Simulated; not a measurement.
RbCl and its competing phases

Computed with DFT PBE, scalar-relativistic, plane waves, PAW. Settings: cutoff 420 eV, Γ-centred meshes spaced at most about 0.3 Å⁻¹ (2π included), Gaussian smearing. No spin polarisation.

Formation energies are uncorrected and refer to the elements' standard structures at the same level (Cl₂ as a molecule).

All energies are static (0 K, no zero-point motion).

The competitors are the elements and 1 reference phase of this chemical system (from databases or known types: RbCl), relaxed at the same level; other known phases may be missing.

The candidate was reached from: RbCl type (Pm-3m) distorted into a subgroup, changed on relaxing.

```
Rb Cl
1.0
     4.00293    0.00000    0.00000
     0.00000    4.00293    0.00000
     0.00000    0.00000    4.00293
Rb Cl
1 1
Direct
  0.50000 0.50000 0.50000
  0.00000 0.00000 0.00000
```

Question: Is it stable, and against what?

Answer: Not the lowest form: another structure of the same formula lies lower. Its formation energy is -1.924 eV/atom. The lowest competing phase at this composition is this:

| phase | space group | source | share of atoms | ΔE_f (eV/atom) |
| --- | --- | --- | --- | --- |
| RbCl | Fm-3m (No. 225) | textbook type | 1.0000 | -1.986 |

The candidate lies 62 meV/atom above this phase (61 meV/atom from unrounded values). The same end was reached from a cell as deposited in COD. It is metastable at best. Checks: no imaginary mode on a 2×2×2 q mesh. It has the caesium chloride type.
